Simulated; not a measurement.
## Ca2Zr2Sn3Te2: from a guess to a relaxed structure

All numbers below come from an electronic-structure code, DFT PBE, scalar-relativistic, plane waves, PAW. Cutoff 420 eV, Gaussian smearing, Γ-centred meshes. Cell and atoms relax first on a coarse mesh, the cell is then made exact in the group found at 0.06 to 0.08 Å, and last on a converged mesh; the steps can't lower the symmetry of their start. A test start found moments, so the last steps have collinear spin.

The guess for Ca2Zr2Sn3Te2 was made by a generator: random cell by space group and Wyckoff sites (P4/mmm, No. 123). Lengths were set from tabulated atomic sizes, so they are only a guess.

```cif
data_structure
_symmetry_space_group_name_H-M 'P4/mmm'
_symmetry_Int_Tables_number 123
_cell_length_a 5.4219
_cell_length_b 5.4219
_cell_length_c 9.7726
_cell_angle_alpha 90.000
_cell_angle_beta 90.000
_cell_angle_gamma 90.000
_cell_volume 287.29
loop_
_atom_site_label
_atom_site_type_symbol
_atom_site_symmetry_multiplicity
_atom_site_Wyckoff_symbol
_atom_site_fract_x
_atom_site_fract_y
_atom_site_fract_z
_atom_site_occupancy
Ca1 Ca 2 h 0.50000 0.50000 0.16770 1
Zr1 Zr 2 e 0.50000 0.00000 0.50000 1
Sn1 Sn 1 d 0.50000 0.50000 0.50000 1
Sn2 Sn 2 f 0.50000 0.00000 0.00000 1
Te1 Te 2 g 0.00000 0.00000 0.80008 1
```

The zero of energy is the elements' standard structures at the same level; no fitted shifts are applied. The references include grey tin.

Problem. What does it relax into?

Solution. The symmetry stays P4/mmm (No. 123). The volume per atom shrinks by 1.9 %, from 31.9 to 31.3 Å³. The shortest distance goes from 2.71 Å (Zr–Sn) to 2.67 Å (Zr–Sn). The end is written in a standard setting, so origin, axes and order of atoms can differ from the start's. Conventional cell: a = 5.345 Å, c = 9.867 Å. Around Ca lie 1 Sn at 3.07 Å, 4 Sn at 3.26 Å and 1 Ca at 3.73 Å; Zr has 2 Sn at 2.67 Å, 4 Te at 3.18 Å and 4 Zr at 3.78 Å; Sn on a site of symmetry 4/mmm has 4 Zr at 2.67 Å and 2 Ca at 3.07 Å; Sn on a site of symmetry mmm has 4 Ca at 3.26 Å, 4 Sn at 3.78 Å and 4 Te at 4.17 Å; Te is surrounded by 4 Zr at 3.18 Å, 1 Te at 3.46 Å, 4 Ca at 4.01 Å and 8 Sn at 4.16–4.17 Å.

```cif
data_structure
_symmetry_space_group_name_H-M 'P4/mmm'
_symmetry_Int_Tables_number 123
_cell_length_a 5.3453
_cell_length_b 5.3453
_cell_length_c 9.8673
_cell_angle_alpha 90.000
_cell_angle_beta 90.000
_cell_angle_gamma 90.000
_cell_volume 281.94
loop_
_atom_site_label
_atom_site_type_symbol
_atom_site_symmetry_multiplicity
_atom_site_Wyckoff_symbol
_atom_site_fract_x
_atom_site_fract_y
_atom_site_fract_z
_atom_site_occupancy
Ca1 Ca 2 h 0.50000 0.50000 0.18902 1
Zr1 Zr 2 e 0.50000 0.00000 0.50000 1
Sn1 Sn 1 d 0.50000 0.50000 0.50000 1
Sn2 Sn 2 f 0.50000 0.00000 0.00000 1
Te1 Te 2 g 0.00000 0.00000 0.67524 1
```

Problem. How does it come out in energy, and is it a metal?

Solution. The formation energy is −0.24 eV/atom and the gap on the 6×6×4 mesh of the 9-atom cell is 0 eV (a metal). The net moment per atom is 0.04 μB and the moment by site is Zr 0.1 (×2) μB.

The last run used collinear spin and Gaussian smearing of 0.10 eV. These runs have no spin–orbit coupling, which can matter for Te. The reference form of Te is held partly by dispersion forces, which this level lacks. The magnetic state reached may not be the lowest. Symmetry constrained the relaxation, so the result can be a saddle point. Another cell of the same search, in R-3m, lies 114 meV/atom lower, so this cell isn't the stable form at this level. Site moments count only spheres around the atoms; the net moment includes the space between them.

Wall time of the runs with 9 atoms in the input, where recorded: PBE single point, 82 s; PBE cell relaxation (3 runs), 1.9 to 10 min each. They ran on one thread of Arm Neoverse V1. Launch command: `dft run input.yaml --threads 1 --pin off --max-ram 2560MiB --backend cpu --events-out ev --progress --plain --runs-dir out`. Each time covers all that its run computed. The hosts were shared, and the program was a development build.
